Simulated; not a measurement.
A relaxed cell of InGa2N3 is given with its symmetry left out. The cell was found from a structure generator's guess, not taken from experiment.

These are results of DFT PBE, scalar-relativistic, plane waves, PAW, not measurements. Cutoff 420 eV, Γ-centred mesh, Gaussian smearing, no spin polarisation.

```
CELL_PARAMETERS angstrom
-1.66072 1.66072 7.12029
1.66072 -1.66072 7.12029
1.66072 1.66072 -7.12029
ATOMIC_POSITIONS crystal
In 0.00000 0.00000 0.00000
Ga 0.67283 0.67283 0.00000
Ga 0.32717 0.32717 0.00000
N 0.25000 0.75000 0.50000
N 0.90347 0.40347 0.50000
N 0.59653 0.09653 0.50000
```

The zero of energy is the elements' standard structures at the same level (N₂ as a molecule); no fitted shifts are applied.

Q: Find its symmetry and describe it.

A: I-4m2 (No. 119), with In and Ga ordered on zinc blende sites. Conventional cell: a = 3.321 Å, c = 14.241 Å. Around In lie 4 N at 2.16 Å; Ga has 4 N at 1.98–1.99 Å; N on a site of symmetry -4m2 is surrounded by 4 Ga at 1.99 Å; N on a site of symmetry 2mm has 2 Ga at 1.98 Å and 2 In at 2.16 Å.

Q: How far does it lie from the elements in energy?

A: −0.208 eV/atom. It lies below the elements, which doesn't yet make it stable against other compounds or structures.

Q: Is it a metal?

A: No, the gap on the 16×16×16 mesh is 0.54 eV.

The last run used a 16×16×16 mesh for its 6-atom cell and Gaussian smearing of 0.02 eV. Kohn–Sham gaps at this level usually fall short of measured ones. A structure relaxed within its symmetry needn't be a true minimum.

Wall time of the runs with 6 atoms in the input, where recorded: PBE single point (2 runs), 6.5 to 30 s each; PBE cell relaxation (2 runs), 49 s to 5.3 min each. They ran on one thread of Arm Neoverse V2. Launch command: `dft run input.yaml --threads 1 --pin off --max-ram 2560MiB --backend cpu --events-out ev --progress --plain --runs-dir out`. The times give a sense of scale, and aren't a controlled comparison. The hosts were shared, and the program was a development build.
